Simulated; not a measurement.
# KSO2: a short molecular-dynamics run

A trajectory of KSO2, an element-swapped structure with 16 atoms that was not relaxed first: 20 steps of 1.5 fs at constant energy, with velocities drawn for 1200 K.

All numbers below are computed with an electronic-structure code (DFT LDA, plane waves, PAW, scalar-relativistic, no spin polarisation).

## Step 1: Starting point

The cell holds 16 atoms (K4O8S4): a = 7.010 Å, b = 7.180 Å, c = 7.164 Å, α = 90.00°, β = 61.13°, γ = 90.00°.

As a file:

```xyz
16
Lattice="7.0102 0.0000 0.0000 0.0000 7.1798 0.0000 3.4590 0.0000 6.2741" Properties=species:S:1:pos:R:3 pbc="T T T"
O     6.1842    1.3857    5.3644
O     2.5094    1.3857    4.0468
O     4.2849    5.7941    0.9097
O     7.9598    5.7941    2.2273
K     5.3887    6.1100    6.1173
K     3.3049    6.1100    3.2939
K     5.0805    1.0698    0.1569
K     7.1642    1.0698    2.9802
O     0.5043    1.7052    0.5371
O     4.7303    1.7052    2.6000
O     9.9649    5.4746    5.7371
O     5.7389    5.4746    3.6741
S     5.0446    2.4720    5.8098
S     3.6490    2.4720    3.6013
S     5.4246    4.7078    0.4643
S     6.8202    4.7078    2.6728
```

## Step 2: The run

File input.yaml:

```yaml
crystal:
  lattice:
    - [7.010171, 0.0, 0.0]
    - [0.0, 7.179843, 0.0]
    - [3.459001, 0.0, 6.274125]
  atoms:
    - { symbol: O, position: [0.4603, 0.193, 0.855] }
    - { symbol: O, position: [0.0397, 0.193, 0.645] }
    - { symbol: O, position: [0.5397, 0.807, 0.145] }
    - { symbol: O, position: [0.9603, 0.807, 0.355] }
    - { symbol: K, position: [0.2876, 0.851, 0.975] }
    - { symbol: K, position: [0.2124, 0.851, 0.525] }
    - { symbol: K, position: [0.7124, 0.149, 0.025] }
    - { symbol: K, position: [0.7876, 0.149, 0.475] }
    - { symbol: O, position: [0.0297, 0.2375, 0.0856] }
    - { symbol: O, position: [0.4703, 0.2375, 0.4144] }
    - { symbol: O, position: [0.9703, 0.7625, 0.9144] }
    - { symbol: O, position: [0.5297, 0.7625, 0.5856] }
    - { symbol: S, position: [0.2627, 0.3443, 0.926] }
    - { symbol: S, position: [0.2373, 0.3443, 0.574] }
    - { symbol: S, position: [0.7373, 0.6557, 0.074] }
    - { symbol: S, position: [0.7627, 0.6557, 0.426] }
kpoints:
  mp_grid: { grid: [3, 2, 3] }
magnetization:
  spin_polarized: false
scf:
  occupations: { method: fermi_dirac, width: 0.05 }
hamiltonian:
  pseudopotentials: { kind: paw }
  xc: lda
basis:
  ecutwfc: 420
md:
  timestep: 1.5
  n_steps: 20
  ensemble: nve
  temperature: 1200.0
  initial_velocities: maxwell_boltzmann
  seed: 496318
```

Command:

```console
$ dft run input.yaml --threads 2 --pin off --max-ram 2560MiB --backend cpu --events-out ev --progress --plain --runs-dir out
```

The program printed, shortened:

```text
Warning: md: disabling space-group detection — thermal motion breaks the input geometry's symmetry, so no spatial operation reduces the k-mesh or symmetrises the density; time reversal is kept, so that k and −k are solved as one point where they differ and the mesh holds both, and exact [...]
Warning: RAYON_NUM_THREADS=2 ignored (pool sized by the plan → 2); use --threads N
[...]
Pseudopotentials: kind: paw
Pseudopotential: O, paw, valence charge 6, recommended cutoff 420 eV (normal), O.paw
Pseudopotential: K, paw, valence charge 9, recommended cutoff 420 eV (normal), K.paw
Pseudopotential: S, paw, valence charge 6, recommended cutoff 420 eV (normal), S.paw
Functional definition: SPW92
[...]
Crystal: 16 atoms, lattice volume = 315.789 Å³
Basis set: ecut = 420 eV, 6137 PW (Γ)
Bands: 70, of which v1, the nominal top of the filled ones, is band 54 counted from 1 (53 counted from 0)
Symmetry: 1 space group operations
k-points: 10 of 18 (time reversal used)
[...]
SCF iter   1: F=—  HF=-13906.231054 eV  |F-HF|=—  |Δ(HF+E_count)|=         —  Δρ=9.92e-3  dr2=2.59e-1  ethr=1.77e-3  ⟨swp⟩=5.8  Hψ=3013  notcnv=0  defer=32
[...]
md step     0: t =     0.00 fs  T =  1200.0 K  F+E_penalty+E_count = -13906.16014604 eV  E_kin = 2.326680 eV  conserved = -13903.83346606 eV  (10 SCF iters)
[...]
md step     5: t =     7.50 fs  T =  1932.6 K  F+E_penalty+E_count = -13907.60861535 eV  E_kin = 3.747138 eV  conserved = -13903.86147769 eV  (7 SCF iters)
[...]
md step    10: t =    15.00 fs  T =  1497.7 K  F+E_penalty+E_count = -13906.75152341 eV  E_kin = 2.903809 eV  conserved = -13903.84771441 eV  (10 SCF iters)
[...]
md step    15: t =    22.50 fs  T =  1581.2 K  F+E_penalty+E_count = -13906.92015919 eV  E_kin = 3.065879 eV  conserved = -13903.85428052 eV  (6 SCF iters)
[...]
md step    19: t =    28.50 fs  T =  1288.6 K  F+E_penalty+E_count = -13906.34746807 eV  E_kin = 2.498401 eV  conserved = -13903.84906715 eV  (6 SCF iters)
[...]
md step    20: t =    30.00 fs  T =  1069.2 K  F+E_penalty+E_count = -13905.91466352 eV  E_kin = 2.073055 eV  conserved = -13903.84160824 eV  (11 SCF iters)
SCF converged after 11 iterations
Free energy (F): -13905.914664 eV
[...]
E sigma→0 (E₀):  -13905.914664 eV
Entropy (-TS):   -0.000000 eV (-0.000 meV/atom)
Fermi energy:    4.046662 eV
[...]
--- Forces (eV/Å), atoms counted from 1 ---
  atom   1  O     -2.24673003     2.99043166    -0.05803952
  atom   2  O      1.71168407     1.51710561     0.46609048
  atom   3  O      2.39696060    -1.74373757     0.88813929
  atom   4  O     -1.11642390    -1.33190648     0.10375155
  atom   5  K     -0.31600558     0.02712669    -0.20198182
  atom   6  K     -1.21929474     0.36965538     0.31790663
  atom   7  K     -0.61843789    -0.46615523    -0.43363385
  atom   8  K     -0.95774117     0.20264482    -0.05458148
[...]
--- MD trajectory: 20 steps, t = 0.0 → 30.0 fs ---
  final state: T = 1069.2 K   F+E_penalty+E_count = -13905.91466352 eV   E_kin = 2.073055 eV
  conserved energy: peak-to-peak 3.096e-2 eV (1.935e-3 eV/atom) over 30.0 fs
```

It took 5.4 min on 2 threads of Arm Neoverse N1, shared host; peak memory 0.76 GiB.

## Step 3: Frames and traces

The trajectory, every 2 steps (energies from step 0); msd is the mean square displacement from the start, the centre of mass held:

```csv
time (fs),T (K),potential energy change (meV/atom),total energy change (meV/atom),msd O (Å²),msd K (Å²),msd S (Å²)
0.0,1200,0.0,0.00,0.000,0.000,0.000
3.0,1388,-23.1,-0.32,0.002,0.001,0.000
6.0,1785,-72.1,-1.27,0.009,0.003,0.002
9.0,1977,-96.1,-1.94,0.024,0.006,0.004
12.0,1762,-69.3,-1.18,0.044,0.011,0.007
15.0,1498,-37.0,-0.89,0.064,0.016,0.010
18.0,1405,-25.8,-0.91,0.078,0.023,0.013
21.0,1492,-36.2,-0.91,0.087,0.031,0.018
24.0,1639,-54.9,-1.67,0.091,0.040,0.024
27.0,1487,-36.2,-1.44,0.097,0.049,0.030
30.0,1069,15.3,-0.51,0.107,0.058,0.037
```

time (fs), T (K) and a bar:
```
      0.0       1200 ####
      1.5       1250 ######
      3.0       1388 ###########
      4.5       1583 #################
      6.0       1785 ########################
      7.5       1933 #############################
      9.0       1977 ##############################
     10.5       1907 ############################
     12.0       1762 #######################
     13.5       1611 ##################
     15.0       1498 ##############
     16.5       1431 ############
     18.0       1405 ###########
     19.5       1425 ############
     21.0       1492 ##############
     22.5       1581 #################
     24.0       1639 ###################
     25.5       1613 ##################
     27.0       1487 ##############
     28.5       1289 #######
     30.0       1069
```

Pair distribution over the second half of the run:

```csv
r (Å),g O–O,g O–K,g O–S
0.68,0.00,0.00,0.00
0.84,0.00,0.00,0.00
1.00,0.00,0.00,0.00
1.16,0.00,0.00,0.00
1.32,0.00,0.00,3.07
1.48,0.00,0.00,10.22
1.64,0.00,0.00,4.21
1.80,0.00,0.00,0.08
1.96,0.00,0.00,0.00
2.12,0.00,0.00,0.00
2.28,0.95,0.46,0.00
2.44,2.05,2.29,0.00
2.60,0.78,3.98,0.00
2.76,0.00,3.84,0.00
2.92,0.00,2.62,0.44
```

First peaks of g(r) (not always the tallest), and, where a minimum follows, the mean number of second-named atoms round a first-named one up to the next minimum:

```csv
pair,peak (Å),height,minimum (Å),neighbours
O–O,2.44,2.1,2.76,1.0
O–K,2.68,4.4,-,-
O–S,1.48,10.2,1.88,1.0
```

## Step 4: Frames from the trajectory

Extended XYZ, with forces in eV/Å:

```xyz
16
Lattice="7.010 0.000 0.000 0.000 7.180 0.000 3.459 0.000 6.274" Properties=species:S:1:pos:R:3:forces:R:3 pbc="T T T" time_fs=4.5 T=1583 dE=-0.7542
O     6.099    1.429    5.403   -1.271    1.243    0.424
O     2.490    1.374    4.027    2.999    2.386   -1.011
O     4.254    5.770    0.856    2.861   -2.545   -0.688
O     7.972    5.790    2.249   -2.760   -2.632    1.003
K     5.391    6.106    6.113   -0.057    0.019   -0.010
K     3.324    6.075    3.266   -0.226    0.101    0.070
K     5.101    1.097    0.180   -0.129   -0.114   -0.139
K     7.206    1.052    2.983   -0.128   -0.032    0.055
O     0.497    1.790    0.548    2.372    1.500   -2.371
O     4.703    1.769    2.632   -1.344    0.769    1.463
O     9.914    5.470    5.783   -1.890   -1.627    1.975
O     5.696    5.474    3.627    3.054   -1.977   -2.249
S     5.015    2.476    5.797   -1.162   -2.682    1.275
S     3.683    2.454    3.584   -1.321   -3.055    0.288
S     5.441    4.699    0.464   -0.467    4.052   -0.674
S     6.822    4.693    2.697   -0.531    4.593    0.589
16
Lattice="7.010 0.000 0.000 0.000 7.180 0.000 3.459 0.000 6.274" Properties=species:S:1:pos:R:3:forces:R:3 pbc="T T T" time_fs=10.5 T=1907 dE=-1.3968
O     5.971    1.500    5.461    3.153   -3.204   -0.982
O     2.519    1.402    3.982    2.131    0.889   -0.634
O     4.265    5.693    0.772    1.423   -1.069    0.197
O     7.938    5.738    2.296   -1.434   -1.105    0.523
K     5.393    6.101    6.107   -0.136   -0.186   -0.047
K     3.347    6.030    3.228   -0.392   -0.020    0.119
K     5.128    1.132    0.210   -0.153   -0.005   -0.220
K     7.262    1.028    2.988   -0.251    0.153    0.026
O     0.528    1.927    0.521   -0.332   -0.497    0.188
O     4.653    1.860    2.691    4.262   -3.151   -3.723
O     9.818    5.439    5.875    2.505    1.563   -1.924
O     5.695    5.439    3.524    1.548   -0.445   -0.387
S     4.963    2.463    5.791   -2.673    3.506    0.179
S     3.711    2.407    3.569   -6.112    2.224    5.140
S     5.456    4.721    0.459   -3.185   -0.532    2.278
S     6.819    4.714    2.734   -0.355    1.878   -0.734
16
Lattice="7.010 0.000 0.000 0.000 7.180 0.000 3.459 0.000 6.274" Properties=species:S:1:pos:R:3:forces:R:3 pbc="T T T" time_fs=15.0 T=1498 dE=-0.5914
O     5.912    1.517    5.492    4.135   -4.229   -1.134
O     2.571    1.436    3.939   -0.177   -1.368    0.108
O     4.294    5.620    0.711   -1.845    1.434    1.265
O     7.892    5.682    2.339    1.124    1.436   -0.382
K     5.394    6.096    6.103   -0.158   -0.296   -0.064
K     3.362    5.995    3.201   -0.420   -0.106    0.144
K     5.148    1.158    0.232   -0.220    0.088   -0.206
K     7.302    1.012    2.992   -0.375    0.313    0.031
O     0.548    2.025    0.502   -3.806   -2.326    3.862
O     4.664    1.891    2.694    4.037   -3.021   -3.482
O     9.775    5.434    5.922    5.638    3.904   -4.664
O     5.716    5.405    3.440   -1.820    2.013    2.134
S     4.907    2.473    5.787    0.069    6.212   -3.269
S     3.694    2.383    3.589   -3.675    4.251    4.075
S     5.448    4.736    0.469   -2.922   -5.390    3.849
S     6.815    4.745    2.757    0.416   -2.915   -2.268
16
Lattice="7.010 0.000 0.000 0.000 7.180 0.000 3.459 0.000 6.274" Properties=species:S:1:pos:R:3:forces:R:3 pbc="T T T" time_fs=19.5 T=1425 dE=-0.4482
O     5.899    1.485    5.511    1.169   -1.278   -0.304
O     2.619    1.452    3.898   -3.536   -4.266    1.028
O     4.300    5.563    0.665   -4.962    3.581    1.884
O     7.859    5.644    2.377    3.714    3.606   -1.270
K     5.394    6.089    6.098   -0.213   -0.259   -0.102
K     3.376    5.960    3.175   -0.480   -0.072    0.223
K     5.166    1.185    0.252   -0.335    0.042   -0.193
K     7.340    0.996    2.996   -0.575    0.394    0.036
O     0.527    2.098    0.526   -3.507   -1.949    3.674
O     4.721    1.888    2.658   -0.262   -0.644    0.618
O     9.795    5.471    5.918    2.762    1.544   -1.857
O     5.716    5.394    3.382   -4.030    3.388    3.508
S     4.853    2.517    5.765    3.079    2.830   -3.745
S     3.658    2.384    3.631    3.895    4.766   -1.110
S     5.425    4.721    0.500    3.208   -5.239    0.250
S     6.813    4.758    2.767    0.073   -6.446   -2.640
16
Lattice="7.010 0.000 0.000 0.000 7.180 0.000 3.459 0.000 6.274" Properties=species:S:1:pos:R:3:forces:R:3 pbc="T T T" time_fs=25.5 T=1613 dE=-0.8279
O     5.899    1.424    5.530   -1.629    2.030    0.035
O     2.624    1.400    3.860   -1.293   -1.866    0.717
O     4.227    5.546    0.637   -0.857    0.493    1.259
O     7.880    5.654    2.406    1.638    1.403   -0.560
K     5.392    6.079    6.090   -0.283   -0.084   -0.165
K     3.389    5.914    3.141   -0.827    0.179    0.297
K     5.187    1.220    0.278   -0.498   -0.252   -0.324
K     7.386    0.979    3.001   -0.809    0.297   -0.003
O     0.442    2.163    0.615    0.742    0.514   -1.515
O     4.790    1.873    2.623   -2.467    1.134    2.944
O     9.867    5.544    5.883   -0.976   -1.656    1.529
O     5.652    5.437    3.363    0.135    0.686    1.359
S     4.805    2.598    5.707    2.098   -2.755    1.487
S     3.644    2.427    3.677    3.766    0.740   -3.332
S     5.421    4.659    0.542    2.954    0.897   -2.644
S     6.807    4.721    2.758   -1.693   -1.760   -1.083
16
Lattice="7.010 0.000 0.000 0.000 7.180 0.000 3.459 0.000 6.274" Properties=species:S:1:pos:R:3:forces:R:3 pbc="T T T" time_fs=30.0 T=1069 dE=0.2455
O     5.881    1.403    5.545   -2.247    2.990   -0.058
O     2.605    1.330    3.844    1.712    1.517    0.466
O     4.152    5.546    0.636    2.397   -1.744    0.888
O     7.922    5.686    2.418   -1.116   -1.332    0.104
K     5.390    6.070    6.084   -0.316    0.027   -0.202
K     3.395    5.880    3.118   -1.219    0.370    0.318
K     5.200    1.246    0.295   -0.618   -0.466   -0.434
K     7.416    0.967    3.005   -0.958    0.203   -0.055
O     0.383    2.216    0.667    2.017    1.244   -3.142
O     4.809    1.876    2.635   -2.612    1.727    3.195
O     9.913    5.580    5.874   -1.992   -2.614    2.315
O     5.599    5.483    3.372    2.833   -1.293    0.013
S     4.786    2.643    5.670    1.713   -4.198    3.493
S     3.660    2.468    3.689    0.917   -3.146   -3.454
S     5.441    4.613    0.557    0.725    4.008   -3.081
S     6.793    4.676    2.742   -1.234    2.708   -0.366
```

## Step 5: Summary of results

```
                             quantity                             value
                               length                20 steps of 1.5 fs
     temperature, first and last step                   1200 and 1069 K
             temperature, second half  mean 1448 K, from 1069 to 1639 K
        potential energy, second half       -31 meV/atom from the start
   largest change of the total energy                     1.94 meV/atom
mean square displacement, second half      O 0.088, K 0.036, S 0.022 Å²
```

What this shows: The temperature starts at 1200 K and averages 1448 K in the second half, where it ranges from 1069 to 1639 K; the start was no minimum (force components up to 4.4 eV/Å), and the potential energy that it sheds (31 meV/atom) turns into motion. The total energy strays from its start by at most 1.94 meV/atom, 1.0 % of the mean kinetic energy, so a step of 1.5 fs is short enough over this time. The farthest move is 0.54 Å against a mean nearest distance of 1.6 Å: a large displacement, and the run is too short to tell whether atoms leave their places. 30 fs on 16 atoms is far too short and small for converged averages.
